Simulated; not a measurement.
Trial structure of SiC₂F, not yet relaxed:

```cif
data_structure
_symmetry_space_group_name_H-M 'P4/mmm'
_symmetry_Int_Tables_number 123
_cell_length_a 3.6249
_cell_length_b 3.6249
_cell_length_c 3.5377
_cell_angle_alpha 90.000
_cell_angle_beta 90.000
_cell_angle_gamma 90.000
_cell_volume 46.49
loop_
_atom_site_label
_atom_site_type_symbol
_atom_site_symmetry_multiplicity
_atom_site_Wyckoff_symbol
_atom_site_fract_x
_atom_site_fract_y
_atom_site_fract_z
_atom_site_occupancy
Si1 Si 1 c 0.50000 0.50000 0.00000 1
C1 C 2 e 0.50000 0.00000 0.50000 1
F1 F 1 a 0.00000 0.00000 0.00000 1
```

Theory: DFT PBE, scalar-relativistic, plane waves, PAW. Plane waves to 420 eV, a k mesh through Γ of 6×6×6 on the computed 4-atom cell and Gaussian smearing (0.10 eV); no spin polarisation.

The zero of energy is the elements' standard structures at the same level (F₂ as a molecule); no fitted shifts are applied.

Question: Estimate its pressure, forces and energy as it stands.

Answer: The pressure is -18.3 GPa (the mean over three directions, positive in compression), the largest force is 0.00 eV/Å (symmetry fixes the atoms), and the energy is +2.26 eV/atom against the elements. The shortest distance is 2.53 Å.

Question: How much does it gain on relaxing, and where does it end?

Answer: Relaxing gains about 0.34 eV/atom (the start's value is from the coarse mesh, so the gain is rough) in 31 ionic steps and ends at +1.92 eV/atom on the finer mesh. The symmetry stays P4/mmm (No. 123). The volume per atom shrinks by 17.2 %, from 11.6 to 9.6 Å³. The shortest distance goes from 2.53 Å (C–F and Si–C) to 2.05 Å (Si–F and C–C). The ratio c/a of the conventional cell changes by a factor of 1.62. Conventional cell: a = 2.900 Å, c = 4.573 Å. Si is surrounded by 4 F at 2.05 Å; around C lie 4 C at 2.05 Å; around F lie 4 Si at 2.05 Å.

The last run used a 16×16×12 mesh (in the run's order of axes) for its 4-atom cell and Gaussian smearing of 0.10 eV. Weakly bound directions are ill-defined at this level, which has no dispersion term. An odd number of electrons in the primitive cell allows no gap without spin; a larger cell or a magnetic state could open one. The reference form of C is held partly by dispersion forces, which this level lacks. The relaxation can't lower the symmetry of the start. A structure relaxed within its symmetry needn't be a true minimum. Another cell of SiC2F relaxed alike, in P4/mmm, lies 0.98 eV/atom lower, so this cell isn't the stable form at this level.

Wall time of the runs with 4 atoms in the input, where recorded: PBE single point (3 runs), 3 to 13 s each; PBE cell relaxation (3 runs), 60 s to 3.9 min each. They ran on one thread of Arm Neoverse N1. Launch command: `dft run input.yaml --threads 1 --pin off --max-ram 2560MiB --backend cpu --events-out ev --progress --plain --runs-dir out`. Each time covers all that its run computed. The hosts were shared, so the times are rough. The program was a development build.
